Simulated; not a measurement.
**LiPt: input and output**

The input, for the program (plane waves, PAW):

```yaml
crystal:
  lattice:
    - [2.903273, -0.041857, 0.040473]
    - [-0.041857, 3.221623, -0.071979]
    - [0.040473, -0.071979, 3.13738]
  atoms:
    - { symbol: Li, position: [0.961343, 0.963983, 0.029918] }
    - { symbol: Pt, position: [0.413831, 0.408901, 0.523673] }
kpoints:
  mp_grid: { grid: [6, 6, 6], shift: [0.0, 0.0, 0.5] }
magnetization:
  spin_polarized: false
scf:
  occupations: { method: fermi_dirac, width: 0.0206 }
  lower_state_search: "off"
  max_iter: 200
hamiltonian:
  pseudopotentials: { kind: paw }
  xc: r2scan
basis:
  ecutwfc: 500
  fft_grid_basis: typed
output:
  forces: true
  stress: true
  eigenvalues: true
  bader: true
  populations: true
  elf: true
  write_potential: true
  volumetric_format: npy
  dos:
    e_range: [-12, 8]
    de: 0.05
    projected: { site_lists: { Li: [Li], Pt: [Pt] } }
  write_density: true
checkpoint:
  read: saved_state
```

Run as

```sh
dft run input.yaml --threads 2 --pin off --max-ram 2560MiB --backend cpu --events-out ev --progress --plain --runs-dir out
```

The run starts from an earlier solution of this cell. 

Parts of the output:

```
SCF iter   1: F=-12742.6631 eV  Δρ=1.66e-3  dr2=2.01e-4  dr2_τ=2.50e-3
SCF iter   2: F=-12742.6640 eV  Δρ=1.01e-3  dr2=1.42e-4  dr2_τ=5.78e-5
SCF iter   3: F=-12742.6641 eV  Δρ=6.38e-4  dr2=1.07e-5  dr2_τ=2.23e-5
SCF iter   4: F=-12742.6641 eV  Δρ=1.30e-4  dr2=1.37e-6  dr2_τ=1.09e-6
SCF iter   5: F=-12742.6641 eV  Δρ=2.42e-5  dr2=7.26e-8  dr2_τ=1.68e-8
Free energy (F): -12742.6641 eV
Harris-Foulkes:  -12742.6641 eV  (|F-HF|=2.49e-7)
Internal energy: -12742.6630 eV  (E = F + TS)
E sigma→0 (E₀):  -12742.6636 eV
Entropy (-TS):   -0.0011 eV (-0.544 meV/atom)
Fermi energy:    11.5940 eV
--- Per-component energies (eV) ---
  E_band       = -387.6513
  E_kinetic    = 660.1906
  E_local      = -2245.4356  (includes V_loc(G=0)·N_el)
  E_nonlocal   = 169.7560
  E_hartree    = 835.9451
  E_xc         = -259.8458
  E_vxc        = -352.1369  (∫ρ·V_xc dr)
  E_paw        = -9502.3582  (= ΣΔE_a)
  E_vpaw       = -314.9501  (= ΣTr[D̂ρ^β])
  E_aug_tail   = 0.0000  (compensation charges beyond the density's cutoff)
  E_vtau       = 23.0435  (kinetic-family band-sum trace: ∫τ·v_τ [+ j·A + Jᵃ·Aᵃ] dr)
  E_ewald      = -2400.6835
  E_core_change = -0.2315  (= ΣΔE_core)
  E_smearing   = -0.0011  (= −TS)
--- Forces (eV/Å), atoms counted from 1 ---
  atom   1  Li    -0.4343    -0.5864    -0.1191
  atom   2  Pt     0.4342     0.5864     0.1191
--- Stress (GPa, compression-positive) ---
       -9.2926       2.2928      -0.6973
        2.2928     -12.9403       2.5365
       -0.6973       2.5365     -10.8800
  P = ⅓ Tr σ = -11.0376 GPa (-110.376 kbar)
```

Absolute energies hang on the potentials; compare differences alone.

Origin: a cell with some sites substituted, so it need not be a known compound. Caveats: the k mesh is coarse if the cell is a metal.

Task: How long did it run, and on what?

Result: Run time, from a saved density: 23 s on 2 threads of Arm Neoverse N1, with other jobs on the host, peak memory 0.49 GiB.
